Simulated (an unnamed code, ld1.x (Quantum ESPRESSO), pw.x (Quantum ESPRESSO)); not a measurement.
# Equation-of-state test of one TM potential (Os)

ld1.x (Quantum ESPRESSO) 7.5 input, shortened:

```
&input
   title='Os', zed=76., rel=1, dft='PBESOL', iswitch=3,
   config='[Xe] 4f14 5d6 6s2 6p0'
 /
 &inputp
   pseudotype=2, tm=.true., lloc=0,
   nlcc=.true., new_core_ps=.true.
 /
3
6P  2  1   0.00   0.00  3.24  3.24  0.0
5D  3  2   6.00   0.00  2.34  2.34  0.0
6S  1  0   2.00   0.00  2.22  2.22  0.0
 &test
   configts(1)='5d6 6s2 6p0'
 /
```

Crystal test: bcc Os in pw.x 7.5, no spin, 15³ k-points, Fermi–Dirac smearing 0.01 Ry, cutoffs 50/200 Ry. The reference is all-electron LAPW (unnamed code) with the same functional, mesh and smearing; V0 and B0 come from Birch–Murnaghan fits to the pressures at five volumes. Errors are pseudo minus all-electron; Δ is the rms difference of the E(V) curves that follow from these fits, minima aligned, over ±6 % about the mean V0. Mesh and smearing are coarse, so the numbers serve the comparison and aren't converged zero-temperature values; the lattice is a test structure that the element need not adopt.

All-electron: a0 = 3.063 Å (V0 = 14.37 Å³/atom), B0 = 379.8 GPa.

**Question.** How far does the potential miss the all-electron equation of state?

**Answer.** mean pressure error (GPa): +14.51; a0 (Å): 3.099; a0 error (%): +1.18; B0 error (%): -2.2; Δ (meV/atom): 42.6. The largest radius (3.24 bohr) exceeds half the bond length (2.51 bohr), so the spheres overlap, which is one possible source of error among others. This is a poor potential for the solid.

| V (Å³/atom) | P all-electron (GPa) | P pseudo (GPa) |
| --- | --- | --- |
| 13.631 | 22.64 | 40.33 |
| 13.989 | 10.78 | 26.68 |
| 14.348 | 0.50 | 14.82 |
| 14.707 | -8.41 | 4.53 |
| 15.065 | -16.11 | -4.41 |

**Question.** At the middle volume, how do free energy and pressure move when the wave cutoff is lowered (ecutrho kept at four times it)?

**Answer.**

```
cutoff (Ry)  shift of F (meV/atom)  shift of P (GPa)
         22                +3038.0           -143.77
         30                 +202.8            -17.42
         40                   +3.1             +0.19
```

Input at the middle volume:

```
&control
  calculation='scf', prefix='x', pseudo_dir='./', outdir='./tmp', tstress=.true., disk_io='low'
/
&system
  ibrav=0, nat=1, ntyp=1, ecutwfc=50, ecutrho=200, nbnd=11,
  occupations='smearing', smearing='fd', degauss=0.01
/
&electrons
  conv_thr=1e-09, mixing_beta=0.4, electron_maxstep=70
/
ATOMIC_SPECIES
Os 1.0 Os.UPF
CELL_PARAMETERS angstrom
  -1.53077182 1.53077182 1.53077182
  1.53077182 -1.53077182 1.53077182
  1.53077182 1.53077182 -1.53077182
ATOMIC_POSITIONS crystal
Os 0.0000 0.0000 0.0000
K_POINTS automatic
15 15 15 0 0 0
```

```bash
pw.x < Os.scf.in > Os.scf.out
```

Lines of the output:

```
Message from routine setup:
     using ibrav=0 with symmetry is DISCOURAGED, use correct ibrav instead
     lattice parameter (alat)  =       5.0104  a.u.
     unit-cell volume          =      96.8251 (a.u.)^3
     number of electrons       =         8.00
     number of Kohn-Sham states=           11
     kinetic-energy cutoff     =      50.0000  Ry
     charge density cutoff     =     200.0000  Ry
     scf convergence threshold =      1.0E-09
     Exchange-correlation= PBESOL
     number of k points=   120  Fermi-Dirac smearing, width (Ry)=  0.0100
     iteration #  1     ecut=    50.00 Ry     beta= 0.40
     total energy              =     -65.02509627 Ry
     estimated scf accuracy    <       0.02135262 Ry
     iteration #  2     ecut=    50.00 Ry     beta= 0.40
     total energy              =     -65.02555653 Ry
     estimated scf accuracy    <       0.00253187 Ry
     iteration #  3     ecut=    50.00 Ry     beta= 0.40
     total energy              =     -65.02596098 Ry
     estimated scf accuracy    <       0.00007575 Ry
     iteration #  4     ecut=    50.00 Ry     beta= 0.40
     total energy              =     -65.02596413 Ry
     estimated scf accuracy    <       0.00000231 Ry
     iteration #  5     ecut=    50.00 Ry     beta= 0.40
     total energy              =     -65.02596448 Ry
     estimated scf accuracy    <       0.00000004 Ry
     iteration #  6     ecut=    50.00 Ry     beta= 0.40
     total energy              =     -65.02596449 Ry
     estimated scf accuracy    <          5.5E-09 Ry
     iteration #  7     ecut=    50.00 Ry     beta= 0.40
     the Fermi energy is    18.9527 ev
!    total energy              =     -65.02596449 Ry
     estimated scf accuracy    <          2.2E-11 Ry
     smearing contrib. (-TS)   =      -0.00604942 Ry
     The total energy is F=E-TS. E is the sum of the following terms:
     one-electron contribution =      17.43578229 Ry
     hartree contribution      =       0.97778287 Ry
     xc contribution           =     -43.17563101 Ry
     ewald contribution        =     -40.25784922 Ry
     convergence has been achieved in   7 iterations
          total   stress  (Ry/bohr**3)                   (kbar)     P=      148.24
```

The run at the middle volume (120 k-points, 7 iterations) took about 7.1 s on one core of a shared host (Neoverse-V2, 96 threads, 742 GiB, load 51).
